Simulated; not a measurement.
CsSi2N3: competing structures

Computed with DFT PBE, scalar-relativistic, plane waves, PAW. All cells share a 420 eV cutoff and Γ-centred k meshes spaced at most about 0.3 Å⁻¹ (about 0.25 or finer for metals, 2π included). Spin is collinear in cells that carry moments; the others ran without spin or lost their moments.

The zero of energy is the elements' standard structures at the same level (N₂ as a molecule); no fitted shifts are applied.

These are static total energies at zero pressure. Only the structures computed here compete, so a lower one can exist. The k mesh leaves some 4 meV/atom of noise in the energy of each metallic cell. Kohn–Sham gaps at this level usually fall short of measured ones. The zero gap of I4/mmm, P4/mmm may come from the functional, which often closes small gaps. A magnetic state wasn't ruled out in cells without spin, among them P-3m1 at 13.6 Å³/atom, P6/mmm, P-6m2. Another magnetic order may lie lower.

Invented guesses were relaxed alike, and ends that match in structure, energy and magnetic state were merged. ΔE counts from the first row. Coordination counts N atoms around Cs and Si (those within 1.25 times the shortest such distance or 1.15 times the sum of covalent radii; a plus sign parts nearer from farther groups; the shortest distance is added where it is long for a bond; a slash parts the counts of unlike sites). The ends were matched against large subsets of the Crystallography Open Database and the Materials Project, so a missing match doesn't prove that a structure is unreported.

```tsv
#	reached from	type and space group	atoms	Å³/atom	coordination	ΔE (meV/atom)	gap on mesh (eV)	moments	in databases
1	random cell	P-3m1 (No. 164)	6	13.6	Cs 6, Si 1+3	0	0.00	none	no match
2	Li3GdBi2 type (P-3m1)	P-3m1 (No. 164)	6	11.6	Cs 6, Si 3+3	114	0.53	none	no match
3	NdAl3Ni2 type (P6/mmm)	P6/mmm (No. 191)	6	11.7	Cs 12, Si 6	842	0.00	none	no match
4	ErGa2Cu3 type (Cmmm)	Cmmm (No. 65)	6	17.3	Cs 6, Si 4	1257	0.00	parallel, 1.8 μB	no match
5	random cell	P-6m2 (No. 187)	6	33.9	Cs 6, Si 3/6 from 2.8 Å	1336	0.00	none	no match
6	random cell	I4/mmm (No. 139)	6	28.9	Cs 6, Si 2	1344	0.00	parallel, 2.3 μB	no match
7	random cell	P4/mmm (No. 123)	6	24.4	Cs 4+2, Si 2/8 from 3.2 Å	1782	0.00	parallel, 2.1 μB	no match
```

The lowest: Space group P-3m1 (No. 164), trigonal, a = 3.078 Å, c = 9.936 Å. Cs is surrounded by 6 Cs at 3.08 Å, 6 N at 3.20 Å and 2 Si at 3.36 Å; Si is surrounded by 1 N at 1.61 Å, 3 N at 1.91 Å, 7 Si at 3.08–3.22 Å and 1 Cs at 3.36 Å; N on a site of symmetry -3m is surrounded by 2 Si at 1.61 Å; N on a site of symmetry 3m is surrounded by 3 Si at 1.91 Å, 9 N at 2.91–3.08 Å and 3 Cs at 3.20 Å. Its energy over the elements is −0.21 eV/atom. It lies below the elements, which doesn't yet make it stable against other compounds or structures. An observed structure of this formula, if there is one, may be missing.

```xyz
6
Lattice="3.0775 0.0000 0.0000 -1.5388 2.6652 0.0000 0.0000 0.0000 9.9359" Properties=species:S:1:pos:R:3 pbc="T T T"
Cs    0.0000    0.0000    4.9679
Si    0.0000    0.0000    1.6111
Si    0.0000    0.0000    8.3247
N     0.0000    0.0000    0.0000
N     0.0000    1.7768    7.6306
N     1.5388    0.8884    2.3053
```

The second: Space group P-3m1 (No. 164), trigonal, a = 2.964 Å, c = 9.168 Å. Cs is surrounded by 6 Cs at 2.96 Å, 6 N at 3.03 Å and 6 Si at 3.70 Å; Si has 3 N at 1.88 Å, 3 N at 2.15 Å, 9 Si at 2.96–3.12 Å, 1 N at 3.39 Å, 3 N at 3.51 Å, 3 N at 3.66 Å and 3 Cs at 3.70 Å; N on a site of symmetry -3m is surrounded by 6 Si at 2.15 Å; N on a site of symmetry 3m has 3 Si at 1.88 Å, 3 N at 2.70 Å, 6 N at 2.96 Å and 3 Cs at 3.03 Å. Counting N atoms around Cs and Si, the first has Cs 6, Si 1+3 and the second has Cs 6, Si 3+3. Cells relaxed within their symmetry can be saddle points.

```
CELL_PARAMETERS angstrom
2.96419 0.00000 0.00000
-1.48210 2.56707 0.00000
0.00000 0.00000 9.16825
ATOMIC_POSITIONS crystal
Cs 0.00000 0.00000 0.00000
Si 0.66667 0.33333 0.35782
Si 0.33333 0.66667 0.64218
N 0.00000 0.00000 0.50000
N 0.66667 0.33333 0.72718
N 0.33333 0.66667 0.27282
```

Some structure types and database cells were kept out of the candidates from the start, so a known form may be missing.
